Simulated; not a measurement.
input.yaml

```yaml
crystal:
  lattice:
    - [0.0, 1.8145751207, 1.8145751207]
    - [1.8145751207, 0.0, 1.8145751207]
    - [1.8145751207, 1.8145751207, 0.0]
  atoms:
    - { symbol: Cu, position: [0.0, 0.0, 0.0] }
hamiltonian:
  xc: pbe
  pseudopotentials:
    kind: paw_fr
    paw:
      Cu: "pseudopotentials/Cu.paw"
basis:
  ecutwfc: 420
  fft_grid_basis: typed
kpoints:
  mp_grid: { grid: [15, 15, 15], shift: [0, 0, 0] }
magnetization:
  noncollinear: true
  spin_orbit: true
scf:
  occupations: { method: fermi_dirac, width: 0.1 }
```

and its output:

```
Engine: dft, x86_64-unknown-linux-gnu
Pseudopotentials: kind: paw_fr
Pseudopotential: Cu, paw_fr, valence charge 19, recommended cutoff 420 eV (normal) 
Functional definition: PBE
  parameter kappa = 0.804
  parameter beta = 0.06672455060314922
  exchange = pbe_x(kappa = kappa, mu = beta*pi^2/3)
  correlation = pbe_c(beta = beta)
non-collinear run that drives no moment, with spin-orbit: no starting moment large enough to seed its density (crystal.atoms[].spin), no starting occupations that ask for one, no magnetisation constraint and no magnetic field, so the semilocal B_xc is pinned to zero
Crystal: 1 atoms, lattice volume = 11.950 Å³
Basis set: ecut = 420 eV, 259 PW (Γ)
Bands: 28, of which v1, the nominal top of the filled ones, is band 19 counted from 1 (18 counted from 0)
Symmetry: 48 space group operations + 48 with time reversal
Magnetic group: BNS 225.117 (UNI 1619), of the structure as read, at distance tolerance 2.3e-5 Å
k-points: 120 of 3375
Projection manifold: j_resolved (fully-relativistic pseudo-atomic orbitals)
Non-local potential: Cu, projectors of the file, l = 0: 3, l = 1: 4, l = 2: 6, l = 3: 2
PAW form: soft (Blöchl's): semilocal exchange-correlation on the pseudo side does not see the compensation charge
PAW one-centre angular grid: Cu, 590 points (default); XC on 64 Gauss nodes
Initial density: superposition of atomic densities (chi_scale 0.1, normalization cell)
Initial wavefunctions: pseudopotential atomic-orbital guess
Functional: x = pbe(κ = 0.804, μ = 0.2195149727645171), c = pbe(β = 0.06672455060314922)
SCF iter   1: F=—  HF=-6626.459547 eV  |F-HF|=—  |Δ(HF+E_count)|=         —  Δρ=2.60e-1  dr2=4.98e0  dr2_m=0.00e0 (ungated)  ethr=3.10e-3  |M|=0.00e0 ∫|m|=0.00e0 μB  |m|>n=0.0e0 m-floor=0.0e0 τ_xc=0.0e0  β_m=0.30  ⟨swp⟩=6.1  Hψ=7835  notcnv=0  defer=52
SCF iter   2: F=—  HF=-6625.781493 eV  |F-HF|=—  |Δ(HF+E_count)|=   6.78e-1  Δρ=8.41e-2  dr2=3.50e-1  dr2_m=0.00e0 (ungated)  ethr=3.10e-3  |M|=0.00e0 ∫|m|=0.00e0 μB  |m|>n=0.0e0 m-floor=0.0e0 τ_xc=0.0e0  β_m=0.27  ⟨swp⟩=2.8  Hψ=3864  notcnv=0  defer=328
SCF iter   3: F=—  HF=-6625.574326 eV  |F-HF|=—  |Δ(HF+E_count)|=   2.07e-1  Δρ=2.28e-2  dr2=5.46e-2  dr2_m=0.00e0 (ungated)  ethr=1.84e-3  |M|=0.00e0 ∫|m|=0.00e0 μB  |m|>n=0.0e0 m-floor=0.0e0 τ_xc=0.0e0  β_m=0.44  ⟨swp⟩=2.2  Hψ=3129  notcnv=0  defer=332
SCF iter   4: F=—  HF=-6625.547489 eV  |F-HF|=—  |Δ(HF+E_count)|=   2.68e-2  Δρ=7.82e-3  dr2=5.74e-3  dr2_m=0.00e0 (ungated)  ethr=2.87e-4  |M|=0.00e0 ∫|m|=0.00e0 μB  |m|>n=0.0e0 m-floor=0.0e0 τ_xc=0.0e0  β_m=0.66  ⟨swp⟩=2.9  Hψ=2689  notcnv=0  defer=332
SCF iter   5: F=—  HF=-6625.546110 eV  |F-HF|=—  |Δ(HF+E_count)|=   1.38e-3  Δρ=7.72e-4  dr2=2.05e-5  dr2_m=0.00e0 (ungated)  ethr=3.02e-5  |M|=0.00e0 ∫|m|=0.00e0 μB  |m|>n=0.0e0 m-floor=0.0e0 τ_xc=0.0e0  β_m=0.83  ⟨swp⟩=1.5  Hψ=1776  notcnv=0  defer=332
SCF iter   6: F=—  HF=-6625.546122 eV  |F-HF|=—  |Δ(HF+E_count)|=   1.22e-5  Δρ=2.50e-4  dr2=4.09e-6  dr2_m=0.00e0 (ungated)  ethr=1.08e-7  |M|=0.00e0 ∫|m|=0.00e0 μB  |m|>n=0.0e0 m-floor=0.0e0 τ_xc=0.0e0  β_m=0.91  ⟨swp⟩=2.0  Hψ=2220  notcnv=0  defer=332
SCF iter   7: F=-6625.546122 eV  HF=-6625.546122 eV  |F-HF|=1.38e-8  |Δ(HF+E_count)|=   4.67e-7  Δρ=1.71e-5  dr2=1.91e-8  dr2_m=0.00e0 (ungated)  ethr=5.26e-10  |M|=0.00e0 ∫|m|=0.00e0 μB  |m|>n=0.0e0 m-floor=0.0e0 τ_xc=0.0e0  ⟨swp⟩=2.0  Hψ=4719  notcnv=0
SCF 1 converged in 7 iterations: F = -6625.546122 eV  dr2 = 1.91e-8
SCF converged after 7 iterations
Magnetization: |M| = 0.0000 μB,  M = (+0.0000, +0.0000, +0.0000) μB
Absolute magnetization: 0.0000 μB (∫|m|)
  site 0: m = (+0.0000, +0.0000, +0.0000) μB, |m| = 0.0000 μB  (R = 1.06 Å)
Free energy (F): -6625.546122 eV
Harris-Foulkes:  -6625.546122 eV  (|F-HF|=1.38e-8)
Internal energy: -6625.535485 eV  (E = F + TS)
E sigma→0 (E₀):  -6625.540803 eV
Entropy (-TS):   -0.010637 eV (-10.637 meV/atom)
Fermi energy:    16.598361 eV
--- Per-component energies (eV) ---
  E_band       = -363.803163
  E_kinetic    = 299.813718
  E_local      = -4071.160468  (includes V_loc(G=0)·N_el)
  E_nonlocal   = 389.157885
  E_hartree    = 1792.652109
  E_xc         = -89.510929
  E_vxc        = -115.507691  (∫ρ·V_xc dr)
  E_paw        = -1662.887386  (= ΣΔE_a)
  E_vpaw       = -451.399255  (= ΣTr[D̂ρ^β])
  E_aug_tail   = 0.000242  (compensation charges beyond the density's cutoff)
  E_ewald      = -3283.600656
  E_smearing   = -0.010637  (= −TS)
  E_closure    = 0.000000  (closes the sum)
  Σ components = -6625.546122   (vs F -6625.546122, Δ=0.00e0)
```

Run time: the run behind this took 5.5 s (wall time) on one thread (processor not recorded). The program was a development build.
